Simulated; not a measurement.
Theory: DFT PBE, scalar-relativistic, plane waves, PAW. Settings: cutoff 420 eV, Γ-centred meshes spaced at most about 0.3 Å⁻¹ (2π included), Gaussian smearing. No spin polarisation.

Each guess is relaxed in cell and atoms at zero pressure, on a coarse mesh first where it starts far from rest and then on a converged one. The steps can't lower the symmetry of the start, but it can rise. Energies are static (0 K, no zero-point motion).

Two unrelaxed guesses for InGaN2:

A.

```cif
data_structure
_symmetry_space_group_name_H-M 'P1'
_symmetry_Int_Tables_number 1
_cell_length_a 3.3821
_cell_length_b 4.7113
_cell_length_c 4.8986
_cell_angle_alpha 62.146
_cell_angle_beta 71.768
_cell_angle_gamma 79.824
_cell_volume 65.50
loop_
_atom_site_label
_atom_site_type_symbol
_atom_site_symmetry_multiplicity
_atom_site_Wyckoff_symbol
_atom_site_fract_x
_atom_site_fract_y
_atom_site_fract_z
_atom_site_occupancy
In1 In 1 a 0.56921 0.80291 0.79680 1
Ga1 Ga 1 a 0.83973 0.30541 0.99232 1
N1 N 1 a 0.74658 0.56978 0.31975 1
N2 N 1 a 0.17597 0.20346 0.74574 1
```

B.

```cif
data_structure
_symmetry_space_group_name_H-M 'R3m:H'
_symmetry_Int_Tables_number 160
_cell_length_a 3.5752
_cell_length_b 3.5752
_cell_length_c 17.5148
_cell_angle_alpha 90.000
_cell_angle_beta 90.000
_cell_angle_gamma 120.000
_cell_volume 193.88
loop_
_atom_site_label
_atom_site_type_symbol
_atom_site_symmetry_multiplicity
_atom_site_Wyckoff_symbol
_atom_site_fract_x
_atom_site_fract_y
_atom_site_fract_z
_atom_site_occupancy
In1 In 3 a 0.00000 0.00000 0.00000 1
Ga1 Ga 3 a 0.33333 0.66667 0.16667 1
N1 N 3 a 0.33333 0.66667 0.04167 1
N2 N 3 a 0.66667 0.33333 0.20833 1
```

Question: Do they relax into the same structure? If not, which is lower?

Answer: Yes. Both fall into one structure. A: P1 at 16.4 Å³/atom → R3m at 13.9 Å³/atom; B: R3m at 16.2 Å³/atom → R3m at 13.9 Å³/atom. Conventional cell: a = 3.392 Å, c = 16.730 Å. In has 4 N at 2.13–2.19 Å; Ga has 4 N at 1.94–2.05 Å; N on its first site has 1 Ga at 1.94 Å and 3 In at 2.13 Å; N on its second site is surrounded by 3 Ga at 2.05 Å and 1 In at 2.19 Å.

```cif
data_structure
_symmetry_space_group_name_H-M 'R3m:H'
_symmetry_Int_Tables_number 160
_cell_length_a 3.3920
_cell_length_b 3.3920
_cell_length_c 16.7296
_cell_angle_alpha 90.000
_cell_angle_beta 90.000
_cell_angle_gamma 120.000
_cell_volume 166.69
loop_
_atom_site_label
_atom_site_type_symbol
_atom_site_symmetry_multiplicity
_atom_site_Wyckoff_symbol
_atom_site_fract_x
_atom_site_fract_y
_atom_site_fract_z
_atom_site_occupancy
In1 In 3 a 0.00000 0.00000 0.04484 1
Ga1 Ga 3 a 0.33333 0.66667 0.21095 1
N1 N 3 a 0.33333 0.66667 0.09482 1
N2 N 3 a 0.66667 0.33333 0.24712 1
```

Cells without such a test can be saddle points. Shaken at random and relaxed again, the end of A came back. This end isn't the lowest form computed: that has the chalcopyrite type, space group I-42d (No. 122) and lies 51 meV/atom below it. Some candidate types were left out of the draw beforehand, so a known form may be missing.
